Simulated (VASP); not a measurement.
The system is Be3C.

```xyz
4
Lattice="-1.5568 1.5568 3.4124 1.5568 -1.5568 3.4124 1.5568 1.5568 -3.4124" Properties=species:S:1:pos:R:3 pbc="T T T"
Be    0.0000    1.5568    1.7062
Be    1.5568    0.0000    1.7062
Be    0.0000    0.0000    3.4124
C     0.0000    0.0000    0.0000
```

The cell was built by a generator and needn't be a form met in nature.

```yaml
Program: VASP 6.6.1
Task: relaxation of cell and atoms
Functional: PBEsol
Potentials_or_basis: VASP PAW PBE potentials, release 64 (Be, C)
Cutoff: 600 eV
k_mesh: 12 × 12 × 12
Occupations: gaussian, width 0.05 eV
Spin: no spin polarisation
```

At the start: pressure -20.5 GPa; volume 8.27 Å³/atom.

**Question.** How do energy, volume and symmetry change on relaxing?

**Answer.** Over 8 steps the energy falls by 101.2 meV/atom and the volume is 6.89 Å³/atom (-16.6 %); space group I4/mmm (No. 139, to 0.05 Å).

The path:
```
step  energy change (eV)  largest force (eV/Å)  pressure (GPa)  volume (Å³)
   1              0.0000                0.0000          -20.48        33.08
   2             -0.3936                0.0000           -3.53        28.27
   3             -0.4009                0.0000           -0.20        27.66
   4             -0.4008                0.0000            0.37        27.56
   5             -0.4045                0.0000            0.40        27.52
   6             -0.4048                0.0000            0.39        27.50
   7             -0.4048                0.0000            0.39        27.50
   8             -0.4049                0.0000           -0.03        27.58
```

Final structure:
```yaml
crystal:
  lattice:
    - [-1.47207, 1.47207, 3.18140]
    - [1.47207, -1.47207, 3.18140]
    - [1.47207, 1.47207, -3.18140]
  atoms:
    - { symbol: Be, position: [0.75000, 0.25000, 0.50000] }
    - { symbol: Be, position: [0.25000, 0.75000, 0.50000] }
    - { symbol: Be, position: [0.50000, 0.50000, 0.00000] }
    - { symbol: C, position: [0.00000, 0.00000, 0.00000] }
```

Caveat: the volume moved by over 15 % at a fixed basis, so the end points are rough; the PAW data sets were made with another functional, which shifts forces and pressure a little.

Timing: the PBEsol cell relaxation behind this (4 atoms in its input) took 3.2 min of wall time on one MPI rank of AMD EPYC 7R13 (Zen 3). Command: `mpirun -np 1 vasp_std > vasp.out`. The host was shared with other jobs, which can slow a run.
